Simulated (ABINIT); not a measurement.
# NbC: single point with PBE

NbC:

```
Nb C
1.0
     2.79005    0.00000    0.00000
     0.00000    2.79005    0.00000
     0.00000    0.00000    2.79005
Nb C
1 1
Direct
  0.00000 0.00000 0.00000
  0.50000 0.50000 0.50000
```

The cell was built by a generator and needn't be a form met in nature.

```yaml
Program: ABINIT 10.8.3 (patched build)
Task: single point
Functional: PBE
Potentials_or_basis: JTH PAW PBE v2.0
Cutoff: 517 eV
k_mesh: 10 × 10 × 10
Occupations: fermi-dirac, width 0.05 eV
Spin: no spin polarisation
```

```
Pressure                                              : -0.5 GPa
Band gap on the k mesh                                : none (metal or under the smearing width)
Valence electrons inside the program's atomic spheres : Nb 10.21; C 2.32
```

Levels at points of the mesh, in eV from the Fermi level:
```tsv
k point	band 4	band 5	band 6	band 7	band 8	band 9	band 10	band 11	band 12	band 13
(0.00, 0.00, 0.00)	-30.23	-12.68	-3.01	-3.01	1.27	1.27	1.27	4.22	4.22	4.22
(0.50, 0.00, 0.00)	-30.10	-9.51	-6.52	-1.95	-1.69	-1.69	4.67	5.53	7.60	7.60
(0.50, 0.50, 0.00)	-29.99	-10.51	-2.65	-2.65	-1.54	1.66	1.66	2.15	4.19	6.50
(0.50, 0.50, 0.50)	-31.07	-7.15	-6.28	-6.28	-6.28	6.71	6.71	8.65	8.65	8.65
```

Run time: 17 s on 1 thread of Arm Neoverse V1, on a shared host, peak memory 0.1 GiB.
